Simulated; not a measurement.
# Mo5S10 sheet: levels of theory, part 2 of 2

The task, for Mo5S10 sheet: compare levels of theory; the runs are relaxing the atoms and single point.

DFT PBE+D3(BJ), scalar-relativistic, plane waves, PAW, and further levels as typed in the inputs. The steps go on from the part before.

## Step 5: Single point: r2SCAN

It takes the final geometry of step 2.

File input.yaml:

```yaml
crystal:
  lattice:
    - [3.16, 0.0, 0.0]
    - [-1.58, 2.736640276, 0.0]
    - [0.0, 0.0, 43.73]
  atoms:
    - { symbol: S, position: [0.6666666667, 0.3333333333, 0.1878017085] }
    - { symbol: Mo, position: [0.3333333333, 0.6666666667, 0.2235851463] }
    - { symbol: S, position: [0.6666666667, 0.3333333333, 0.2593314699] }
    - { symbol: S, position: [0.3333333333, 0.6666666667, 0.3261186517] }
    - { symbol: Mo, position: [0.6666666667, 0.3333333333, 0.3618474214] }
    - { symbol: S, position: [0.3333333333, 0.6666666667, 0.3975750506] }
    - { symbol: S, position: [0.6666666667, 0.3333333333, 0.464273203] }
    - { symbol: Mo, position: [0.3333333333, 0.6666666667, 0.5000002113] }
    - { symbol: S, position: [0.6666666667, 0.3333333333, 0.5357272202] }
    - { symbol: S, position: [0.3333333333, 0.6666666667, 0.6024246305] }
    - { symbol: Mo, position: [0.6666666667, 0.3333333333, 0.6381522601] }
    - { symbol: S, position: [0.3333333333, 0.6666666667, 0.6738810299] }
    - { symbol: S, position: [0.6666666667, 0.3333333333, 0.7406686374] }
    - { symbol: Mo, position: [0.3333333333, 0.6666666667, 0.7764149608] }
    - { symbol: S, position: [0.6666666667, 0.3333333333, 0.8121983984] }
scf:
  occupations: { method: fixed }
  n_extra_bands: 6
output:
  eigenvalues: true
  write_density: true
  write_potential: true
  elf: true
  volumetric_format: npy
kpoints:
  mp_grid: { grid: [12, 12, 1] }
efield:
  axis: 3
  dipole_correction: true
hamiltonian:
  xc: r2scan
```

Command:

```console
$ dft run input.yaml --threads 4 --pin off --max-ram 11264MiB --backend cpu --events-out ev --progress --plain --runs-dir out
```

Standard output, cut to the lines that bear on the results:

```text
Warning: RAYON_NUM_THREADS=4 ignored (pool sized by the plan → 4); use --threads N
scf.n_extra_bands = 6 over 65 filled bands (N_el = 130.0): the run solves 71 bands
[...]
Pseudopotentials: kind: paw
Pseudopotential: S, paw, valence charge 6, recommended cutoff 500 eV (meta_gga), S.paw
Pseudopotential: Mo, paw, valence charge 14, recommended cutoff 500 eV (meta_gga), Mo.paw
Functional definition: r2SCAN
[...]
Crystal: 15 atoms, lattice volume = 378.168 Å³
Basis set: ecut = 500 eV, 9531 PW (Γ), exchange–correlation on 96×96×1280 points (64 copies of the dense FFT grid, shifted against one another)
Bands: 71, of which v1, the nominal top of the filled ones, is band 65 counted from 1 (64 counted from 0)
Symmetry: 6 space group operations
k-points: 19 of 144 (time reversal used)
[...]
SCF iter   1: F=—  HF=-33910.376942 eV  |F-HF|=—  |Δ(HF+E_count)|=         —  Δρ=8.83e-3  dr2=4.58e-1  dr2_τ=2.58e-1  ethr=1.77e-3  p=0.000 e·Å  D=1.42e-8 V/Å  ΔV_dip=-0.00 eV  dr2_dipole=5.71e-8  V_vac-E_F(+/−)=5.04/5.04 eV  ⟨swp⟩=5.9  Hψ=5839  notcnv=0  defer=45
[...]
SCF iter  10: F=-33910.596260 eV  HF=-33910.596260 eV  |F-HF|=6.33e-8  |Δ(HF+E_count)|=   1.18e-7  Δρ=2.45e-6  dr2=2.91e-8  dr2_τ=1.22e-9  ethr=7.69e-11  p=-0.000 e·Å  D=-2.22e-7 V/Å  ΔV_dip=0.00 eV  dr2_dipole=2.30e-12  V_vac-E_F(+/−)=5.40/5.40 eV  ⟨swp⟩=11.0  Hψ=4359  notcnv=0
[...]
WARN: The output density's exchange-correlation potential varies sharply where the density is thin. Do not read a vacuum level from v_tot or v_xc, or from such a field of the output density. On a cell that repeats whose density bears no net charge and no dipole along the vacuum's axis use [...]
SCF converged after 10 iterations
Stability not checked: this state was not tested for a lower state beside it, because the mixer in use, unlike msr1, does not test its closes by its own steps (another_mixer; see scf.mixing.algorithm and scf.lower_state_search)
Free energy (F): -33910.596260 eV
[...]
E sigma→0 (E₀):  -33910.596260 eV
Fermi energy:    6.104350 eV
Dipole field:    D = 0.000001 V/Å  (p = 0.000003 e·Å, saw-weighted, corrected)
Work function:   Φ+ = 5.3980 eV   Φ− = 5.3980 eV
Levels:          The Fermi level and band energies are counted from a zero that moves with the ramp; work functions are not
[...]
--- Band table (eV; the first three rows and the last of 19) ---
[...]
```

Wall time 42 s (4 threads of Arm Neoverse V1, shared host); peak memory 1.9 GiB.

Density in a lattice plane of the grid's cell (edges 3.16 and 43.73 Å, at 0.333 of the third edge), which holds S and Mo.

Ten even steps from '0' (0.00 e/Å³) to '9' (4.64 e/Å³):
```
000000
000000
000000
000222
000212
000000
000494
010000
000121
121000
000121
010000
000494
000000
000212
000222
000000
000000
000000
000000
```
Columns run along the first of these edges and rows up along the second, over one cell in 6 and 20 even steps from the bottom left corner. Atoms in the plane (fractional): S at (0.67, 0.19), S at (0.67, 0.26), Mo at (0.67, 0.36), S at (0.67, 0.46), S at (0.67, 0.54), Mo at (0.67, 0.64), S at (0.67, 0.74), S at (0.67, 0.81).

ELF in the same plane.

Ten even steps from ' ' (0.00) to '@' (0.91):
```
            
            
..  ..##%%##
**..**%%++%%
##..##%%--%%
..==..      
::==::**%%**
##%%##--..--
**  **@@@@@@
::==::......
**  **@@@@@@
##%%##--..--
::==::**%%**
..==..      
##..##%%--%%
**..**%%++%%
..  ..##%%##
            
            
            
```
Columns run along the first of these edges and rows up along the second, over one cell in 6 and 20 even steps from the bottom left corner. Atoms in the plane (fractional): S at (0.67, 0.19), S at (0.67, 0.26), Mo at (0.67, 0.36), S at (0.67, 0.46), S at (0.67, 0.54), Mo at (0.67, 0.64), S at (0.67, 0.74), S at (0.67, 0.81).

Both are smooth fields of the valence electrons: close to the nuclei they are not physical.

Maxima of ELF outside the ion cores: 0.96 beside S, off the lines to its neighbours, 0.9 Å from S; 0.87 on the S–Mo line, 0.8 Å from S; 0.86 in the shell around S, 0.8 Å from S.

## Step 6: Single point: PBE with spin-orbit coupling

It takes the final geometry of step 2.

input.yaml: that of step 5 with these lines changed.

```diff
@@ -26,6 +26,2 @@
   eigenvalues: true
-  write_density: true
-  write_potential: true
-  elf: true
-  volumetric_format: npy
 kpoints:
@@ -36,2 +32,6 @@
 hamiltonian:
-  xc: r2scan
+  xc: pbe
+  pseudopotentials: { kind: paw_fr }
+magnetization:
+  noncollinear: true
+  spin_orbit: true
```

Command:

```console
$ dft run input.yaml --threads 4 --pin off --max-ram 11264MiB --backend cpu --events-out ev --progress --plain --runs-dir out
```

Standard output, cut to the lines that bear on the results:

```text
Warning: RAYON_NUM_THREADS=4 ignored (pool sized by the plan → 4); use --threads N
scf.n_extra_bands = 6 over 130 filled bands (N_el = 130.0): the run solves 136 bands
[...]
Pseudopotentials: kind: paw_fr
Pseudopotential: S, paw_fr, valence charge 6, recommended cutoff 420 eV (normal), S.paw#standard-fr
Pseudopotential: Mo, paw_fr, valence charge 14, recommended cutoff 420 eV (normal), Mo.paw#standard-fr
Functional definition: PBE
[...]
non-collinear run that drives no moment, with spin-orbit: no starting moment large enough to seed its density (crystal.atoms[].spin), no starting occupations that ask for one, no magnetisation constraint and no magnetic field, so the semilocal B_xc is pinned to zero
Crystal: 15 atoms, lattice volume = 378.168 Å³
Basis set: ecut = 420 eV, 7299 PW (Γ)
Bands: 136, of which v1, the nominal top of the filled ones, is band 130 counted from 1 (129 counted from 0)
[...]
  site 6: m = (+0.0000, +0.0000, +0.0000) μB, |m| = 0.0000 μB  (R = 0.99 Å)
  site 7: m = (+0.0000, +0.0000, +0.0000) μB, |m| = 0.0000 μB  (R = 0.99 Å)
  site 8: m = (+0.0000, +0.0000, +0.0000) μB, |m| = 0.0000 μB  (R = 0.99 Å)
  site 9: m = (+0.0000, +0.0000, +0.0000) μB, |m| = 0.0000 μB  (R = 0.99 Å)
  site 10: m = (+0.0000, +0.0000, +0.0000) μB, |m| = 0.0000 μB  (R = 0.99 Å)
  site 11: m = (+0.0000, +0.0000, +0.0000) μB, |m| = 0.0000 μB  (R = 0.99 Å)
  site 12: m = (+0.0000, +0.0000, +0.0000) μB, |m| = 0.0000 μB  (R = 0.99 Å)
  site 13: m = (+0.0000, +0.0000, +0.0000) μB, |m| = 0.0000 μB  (R = 0.99 Å)
  site 14: m = (+0.0000, +0.0000, +0.0000) μB, |m| = 0.0000 μB  (R = 0.99 Å)
Free energy (F): -33819.678951 eV
[...]
E sigma→0 (E₀):  -33819.678951 eV
Fermi energy:    6.230806 eV
Dipole field:    D = -0.000001 V/Å  (p = -0.000003 e·Å, saw-weighted, corrected)
Work function:   Φ+ = 5.2183 eV   Φ− = 5.2183 eV
Levels:          The Fermi level and band energies are counted from a zero that moves with the ramp; work functions are not
[...]
--- Band table (eV; the first three rows and the last of 19) ---
[...]
```

It took 3.8 min on 4 threads of Arm Neoverse V1, shared host; peak memory 4.8 GiB.

## Step 7: Results

What follows sums up all 2 parts.

```
step                         level  energy (eV)  gap on the mesh (eV)     time
   2                    PBE+D3(BJ)   -33819.941                  0.87     98 s
   3                           LDA   -32924.218                  0.80     19 s
   4                           PBE   -33813.786                  0.87     19 s
   5                        r2SCAN   -33910.596                  0.98     42 s
   6  PBE with spin-orbit coupling   -33819.679                  0.86  3.8 min
```

Totals of different systems or levels have different zeros; only balanced differences at one level mean anything.

What this shows: The gap on the mesh runs from 0.80 eV with LDA to 0.98 eV with r2SCAN.

The gaps are Kohn-Sham values of a semilocal functional, not quasiparticle or optical gaps. Such gaps usually fall short of the measured ones.
